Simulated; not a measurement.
Input

```yaml
crystal:
  lattice:
    - [2.4164102724, 0.0, 0.0]
    - [0.0, 2.4164102724, 0.0]
    - [0.0, 0.0, 2.4164102724]
  atoms:
    - { symbol: Cu, position: [0.0, 0.0, 0.0] }
hamiltonian:
  xc: lda
  pseudopotentials:
    kind: paw
    paw:
      Cu: "pseudopotentials/Cu.paw"
basis:
  ecutwfc: 420
  fft_grid_basis: typed
kpoints:
  mp_grid: { grid: [15, 15, 15], shift: [0, 0, 0] }
magnetization:
  spin_polarized: false
scf:
  occupations: { method: fermi_dirac, width: 0.1 }
  lower_state_search: "off"
output:
  stress: true
```

Terminal output

```
Warning: the record states the generating functional pbe (its physics header spells it `PBE`), which answers neither for hamiltonian.xc's functional nor for the lda family's — results may be inconsistent (PPs are generated against a specific XC)
Engine: dft, aarch64-unknown-linux-gnu
Pseudopotentials: kind: paw
Pseudopotential: Cu, paw, valence charge 19, recommended cutoff 420 eV (normal) 
Functional definition: SPW92
  exchange = slater_x
  correlation = pw_c
Crystal: 1 atoms, lattice volume = 14.110 Å³
Basis set: ecut = 420 eV, 257 PW (Γ)
Bands: 14, of which v1, the nominal top of the filled ones, is band 10 counted from 1 (9 counted from 0)
Symmetry: 48 space group operations
Space group: Pm-3m (ITA 221), of the structure as read, at distance tolerance 2.4e-5 Å
k-points: 120 of 3375
Non-local potential: Cu, projectors of the file, l = 0: 3, l = 1: 2, l = 2: 3, l = 3: 1
PAW form: soft (Blöchl's): semilocal exchange-correlation on the pseudo side does not see the compensation charge
PAW frozen core: Cu, regenerated for the run's functional, and the local potential with it (the file was generated under x = pbe(κ = 0.804, μ = 0.2195149727645171), c = pbe(β = 0.06672455060314922))
PAW one-centre angular grid: Cu, 590 points (default); XC on 64 Gauss nodes
Initial density: superposition of atomic densities (neutral atoms: chi_scale 0, normalization atom), corrected by the library's trained network
Initial wavefunctions: pseudopotential atomic-orbital guess
Functional: x = slater, c = lda
SCF iter   1: F=—  HF=-6555.130982 eV  |F-HF|=—  |Δ(HF+E_count)|=         —  Δρ=2.13e-2  dr2=2.86e-2  ethr=1.77e-3  ⟨swp⟩=5.5  Hψ=8438  notcnv=0
SCF iter   2: F=—  HF=-6555.124094 eV  |F-HF|=—  |Δ(HF+E_count)|=   6.89e-3  Δρ=1.44e-3  dr2=2.44e-4  ethr=1.51e-4  ⟨swp⟩=2.7  Hψ=3695  notcnv=0  defer=21
SCF iter   3: F=—  HF=-6555.124038 eV  |F-HF|=—  |Δ(HF+E_count)|=   5.62e-5  Δρ=1.28e-3  dr2=6.46e-5  ethr=1.29e-6  ⟨swp⟩=2.3  Hψ=2555  notcnv=0  defer=21
SCF iter   4: F=—  HF=-6555.124081 eV  |F-HF|=—  |Δ(HF+E_count)|=   4.31e-5  Δρ=5.83e-5  dr2=2.17e-7  ethr=3.40e-7  ⟨swp⟩=1.0  Hψ=1659  notcnv=0  defer=21
iter 5 did not close the SCF: its close was put off for the readings that it lacked (scf_convergence_deferred on its scf_iter line)
SCF iter   5: F=-6555.124081 eV  HF=-6555.124081 eV  |F-HF|=1.36e-10  |Δ(HF+E_count)|=   1.77e-8  Δρ=2.57e-6  dr2=2.16e-10  ethr=1.14e-9  ⟨swp⟩=2.1  Hψ=2641  notcnv=0  defer=21
SCF iter   6: F=-6555.124081 eV  HF=-6555.124081 eV  |F-HF|=0.00e0  |Δ(HF+E_count)|=  7.19e-11  Δρ=2.96e-7  dr2=2.38e-12  ethr=1.14e-12  ⟨swp⟩=1.6  Hψ=4905  notcnv=0
SCF 1 converged in 6 iterations: F = -6555.124081 eV  dr2 = 2.38e-12
SCF converged after 6 iterations
Free energy (F): -6555.124081 eV
Harris-Foulkes:  -6555.124081 eV  (|F-HF|=0.00e0)
Internal energy: -6555.115661 eV  (E = F + TS)
E sigma→0 (E₀):  -6555.119871 eV
Entropy (-TS):   -0.008419 eV (-8.419 meV/atom)
Fermi energy:    12.626537 eV
--- Per-component energies (eV) ---
  E_band       = -424.606013
  E_kinetic    = 300.160198
  E_local      = -4482.957808  (includes V_loc(G=0)·N_el)
  E_nonlocal   = 396.629780
  E_hartree    = 1966.094027
  E_xc         = -87.979744
  E_vxc        = -114.087605  (∫ρ·V_xc dr)
  E_paw        = -1595.661855  (= ΣΔE_a)
  E_vpaw       = -456.538842  (= ΣTr[D̂ρ^β])
  E_aug_tail   = 0.000229  (compensation charges beyond the density's cutoff)
  E_ewald      = -3051.850148
  E_core_change = 0.449660  (= ΣΔE_core)
  E_smearing   = -0.008419  (= −TS)
  E_closure    = 0.000000  (closes the sum)
  Σ components = -6555.124081   (vs F -6555.124081, Δ=0.00e0)
--- Stress (GPa, compression-positive) ---
      -12.019393       0.000000       0.000000
       -0.000000     -12.019393       0.000000
        0.000000       0.000000     -12.019393
  P = ⅓ Tr σ = -12.0194 GPa (-120.194 kbar)
```

Run time: the run behind this took 1.5 s on 2 threads of Arm Neoverse V1. The host was shared, so the time is rough. The program was a development build.
